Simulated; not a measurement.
Input and command of a calculation (plane waves; scalar-relativistic PAW potentials unless the input names others):

```yaml
crystal:
  lattice:
    - [6.8939236458, 0.0, 0.0]
    - [-3.4469618229, 5.970313009, 0.0]
    - [0.0, 0.0, 6.2879828018]
  atoms:
    - { symbol: Rb, position: [0.3333333333, 0.6666666667, 0.2111834877] }
    - { symbol: Rb, position: [0.6666666667, 0.3333333333, 0.7888165123] }
    - { symbol: Pt, position: [0.0, 0.0, 0.0] }
    - { symbol: Cl, position: [0.1594167623, 0.8405832377, 0.7884482525] }
    - { symbol: Cl, position: [0.1594167623, 0.3188335245, 0.7884482525] }
    - { symbol: Cl, position: [0.6811664755, 0.8405832377, 0.7884482525] }
    - { symbol: Cl, position: [0.8405832377, 0.1594167623, 0.2115517475] }
    - { symbol: Cl, position: [0.3188335245, 0.1594167623, 0.2115517475] }
    - { symbol: Cl, position: [0.8405832377, 0.6811664755, 0.2115517475] }
  symmetry: { detect: false }
basis:
  ecutwfc: 420
kpoints:
  mp_grid: { grid: [6, 6, 6] }
hamiltonian:
  xc: pbesol
  dispersion: d3bjatm
scf:
  occupations: { method: gaussian, width: 0.02 }
  lower_state_search: light
output:
  forces: true
  eigenvalues: true
  stress: true
```

```bash
dft run input.yaml --threads 1 --pin off --max-ram 2560MiB --backend cpu --events-out ev --progress --plain --runs-dir out
```

Abridged log:
```
Pseudopotentials: kind: paw
Pseudopotential: Rb, paw, valence charge 9, recommended cutoff 420 eV (normal)
Pseudopotential: Pt, paw, valence charge 18, recommended cutoff 420 eV (normal)
Pseudopotential: Cl, paw, valence charge 7, recommended cutoff 420 eV (normal)
Functional definition: PBEsol
Crystal: 9 atoms, lattice volume = 258.806 Å³
Basis set: ecut = 420 eV, 5109 PW (Γ), exchange–correlation on 96×96×90 points (8 copies of the dense FFT grid, shifted against one another)
Bands: 48, of which v1, the nominal top of the filled ones, is band 39 counted from 1 (38 counted from 0)
Symmetry: 1 space group operations
k-points: 112 of 216 (time reversal used)
Initial density: superposition of atomic densities (neutral atoms: chi_scale 0, normalization atom), corrected by the library's trained network
Initial wavefunctions: pseudopotential atomic-orbital guess
Functional: x = pbesol(κ = 0.804, μ = 0.12345679), c = pbesol(β = 0.046)
SCF iter   1: F=—  HF=-25195.198189 eV  |F-HF|=—  |Δ(HF+E_count)|=         —  Δρ=4.02e-3  dr2=6.01e-2  ethr=1.77e-3  ⟨swp⟩=8.7  Hψ=24453  notcnv=0  defer=11
SCF iter   2: F=—  HF=-25195.186198 eV  |F-HF|=—  |Δ(HF+E_count)|=   1.20e-2  Δρ=1.82e-3  dr2=9.18e-3  ethr=7.71e-5  ⟨swp⟩=2.2  Hψ=8639  notcnv=0  defer=488
SCF iter   3: F=—  HF=-25195.184892 eV  |F-HF|=—  |Δ(HF+E_count)|=   1.31e-3  Δρ=8.24e-4  dr2=2.14e-3  ethr=1.18e-5  ⟨swp⟩=2.0  Hψ=9611  notcnv=0  defer=264
automatic band count: iteration 3 solves 46 bands in place of 48: the levels show a gap, and the empty bands left out lie too high to hold charge; the band table lists the bands solved (type scf.n_extra_bands for more)
SCF iter   4: F=—  HF=-25195.184867 eV  |F-HF|=—  |Δ(HF+E_count)|=   2.47e-5  Δρ=2.41e-4  dr2=1.31e-4  ethr=2.74e-6  ⟨swp⟩=2.0  Hψ=7075  notcnv=0  defer=264
SCF iter   5: F=—  HF=-25195.184961 eV  |F-HF|=—  |Δ(HF+E_count)|=   9.39e-5  Δρ=3.41e-5  dr2=4.62e-6  ethr=1.68e-7  ⟨swp⟩=2.0  Hψ=7721  notcnv=0  defer=264
SCF iter   6: F=—  HF=-25195.184792 eV  |F-HF|=—  |Δ(HF+E_count)|=   1.69e-4  Δρ=1.08e-5  dr2=4.55e-7  ethr=5.92e-9  ⟨swp⟩=2.0  Hψ=7942  notcnv=0  defer=264
SCF iter   7: F=-25195.184793 eV  HF=-25195.184793 eV  |F-HF|=1.34e-8  |Δ(HF+E_count)|=   2.43e-7  Δρ=3.26e-6  dr2=3.62e-8  ethr=1.28e-10  ⟨swp⟩=12.0  Hψ=23836  notcnv=0
SCF 1 converged in 7 iterations: F = -25195.184793 eV  dr2 = 3.62e-8
SCF converged after 7 iterations
Free energy (F): -25195.184793 eV
Harris-Foulkes:  -25195.184793 eV  (|F-HF|=1.34e-8)
Internal energy: -25195.184793 eV  (E = F + TS)
E sigma→0 (E₀):  -25195.184793 eV
Fermi energy:    3.629818 eV
  E_disp       = -1.619204  (pairwise vdW)
--- Forces (eV/Å), atoms counted from 1 ---
  atom   1  Rb     0.00000113     0.00000024     0.00996305
  atom   2  Rb     0.00000105    -0.00000051    -0.00996246
  atom   3  Pt     0.00000391    -0.00000042    -0.00000218
  atom   4  Cl     0.00115276    -0.00066556    -0.00567610
  atom   5  Cl     0.00000052     0.00133317    -0.00567775
  atom   6  Cl    -0.00115507    -0.00066750    -0.00567879
  atom   7  Cl    -0.00115629     0.00066796     0.00567975
  atom   8  Cl     0.00115422     0.00066616     0.00567726
  atom   9  Cl     0.00000045    -0.00133422     0.00567832
--- Stress (GPa, compression-positive) ---
       -0.969097       0.000000       0.000000
        0.000000      -0.969096      -0.000001
        0.000000      -0.000001      -0.964667
  P = ⅓ Tr σ = -0.9676 GPa (-9.676 kbar)
```

Apart from outputs, empty bands and the relaxation, which only the reference makes, the input differs from a reference run on usual settings in scf.lower_state_search: not typed → "light"; crystal.symmetry: not typed → {"detect": false}; hamiltonian.dispersion: not typed → "d3bjatm". The reference, at the same geometry, ended its own course with pressure 0.00 GPa, largest force 0.001 eV/Å, gap on the mesh 1.88 eV. This run converged in 7 SCF iterations with an energy at zero smearing 180 meV/atom below the reference's (the Hamiltonian itself differs), pressure -0.97 GPa, largest force 0.010 eV/Å, gap on the mesh 1.88 eV.

It took 100 s on 1 thread of Arm Neoverse V1 (shared host), peak memory 1.1 GiB.